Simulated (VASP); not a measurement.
# NaCl: relaxed cell and band gap, by functional

NaCl, Pm-3m (no. 221), 2 atoms in the cell.

| Functional | Volume (Å³/atom) | Change from the starting volume (fraction) | Gap, path and mesh (eV) | Time (s) |
|---|---|---|---|---|
| HF with LDA correlation | 21.26 | -0.010 | 12.86 | 572 |
| r2SCAN0 | 20.44 | -0.048 | 6.72 | 569 |
| B1WC (libxc) | 20.55 | -0.043 | 5.35 | 456 |

Limits: this is another structure than the stable one of the compound; unscreened exchange converges slowly with the k mesh, and this mesh is modest.

## Input of the first row

INCAR.step1:
```
PREC = Accurate
ENCUT = 550
EDIFF = 1E-5
ISMEAR = 0
SIGMA = 0.02
LREAL = False
LASPH = True
GGA_COMPAT = False
ALGO = Normal
NELM = 150
ISIF = 2
LWAVE = True
LCHARG = False
GGA = PE
KPAR = 4
```

INCAR.step2:
```
PREC = Accurate
ENCUT = 550
EDIFF = 1E-7
ISMEAR = 0
SIGMA = 0.02
LREAL = False
LASPH = True
GGA_COMPAT = False
ALGO = Normal
NELM = 150
ISIF = 3
LWAVE = False
LCHARG = False
GGA = CA
LHFCALC = True
AEXX = 1.0
ALDAC = 1.0
AGGAC = 0.0
PRECFOCK = Normal
IBRION = 2
EDIFFG = -0.005
NSW = 60
ISTART = 1
KPAR = 4
```

INCAR.step3, as INCAR.step2 but for:
```
- NSW = 60
- ISTART = 1
+ NSW = 40
```

INCAR.step4, as INCAR.step3 but for:
```
- ISIF = 3
- IBRION = 2
- EDIFFG = -0.005
- NSW = 40
+ ISIF = 2
+ NBANDS = 14
+ HFRCUT = -1
```

KPOINTS:
```
k-points
0
Gamma
  4 4 4
```

KPOINTS_OPT:
```
path GXMGRX,MR
3
line-mode
reciprocal
 0.0000000000  0.0000000000  0.0000000000  G
 0.0000000000  0.5000000000  0.0000000000  X

 0.0000000000  0.5000000000  0.0000000000  X
 0.5000000000  0.5000000000  0.0000000000  M

 0.5000000000  0.5000000000  0.0000000000  M
 0.0000000000  0.0000000000  0.0000000000  G

 0.0000000000  0.0000000000  0.0000000000  G
 0.5000000000  0.5000000000  0.5000000000  R

 0.5000000000  0.5000000000  0.5000000000  R
 0.0000000000  0.5000000000  0.0000000000  X

 0.5000000000  0.5000000000  0.0000000000  M
 0.5000000000  0.5000000000  0.5000000000  R
```

POSCAR.step1:
```
NaCl
1.0
    3.5021900000      0.0000000000      0.0000000000
    0.0000000000      3.5021900000      0.0000000000
    0.0000000000      0.0000000000      3.5021900000
Cl Na
1 1
Direct
    0.5000000000      0.5000000000      0.5000000000
    0.0000000000      0.0000000000      0.0000000000
```

Commands (each step's output is kept before the next begins):
```
cat potpaw_PBE.64/Cl/POTCAR potpaw_PBE.64/Na_pv/POTCAR > POTCAR
cp INCAR.step1 INCAR
cp POSCAR.step1 POSCAR
mpirun -np 4 vasp_std > vasp.out
cp INCAR.step2 INCAR
mpirun -np 4 vasp_std > vasp.out
cp CONTCAR POSCAR
rm WAVECAR CHG
cp INCAR.step3 INCAR
mpirun -np 4 vasp_std > vasp.out
cp CONTCAR POSCAR
rm WAVECAR CHG
cp INCAR.step4 INCAR
mpirun -np 4 vasp_std > vasp.out
```

Changes of the last row against the first:
```
(steps 2 and 3 and 4)
- GGA = CA
- AEXX = 1.0
- ALDAC = 1.0
- AGGAC = 0.0
+ GGA = LIBXC
+ LIBXC1 = HYB_GGA_XC_B1WC
+ AEXX = 0.16
```

VASP 6.6.1 took 572 s on 4 cores (Intel Xeon Platinum 8259CL @ 2.50GHz (Skylake/Cascade Lake)), a shared host.
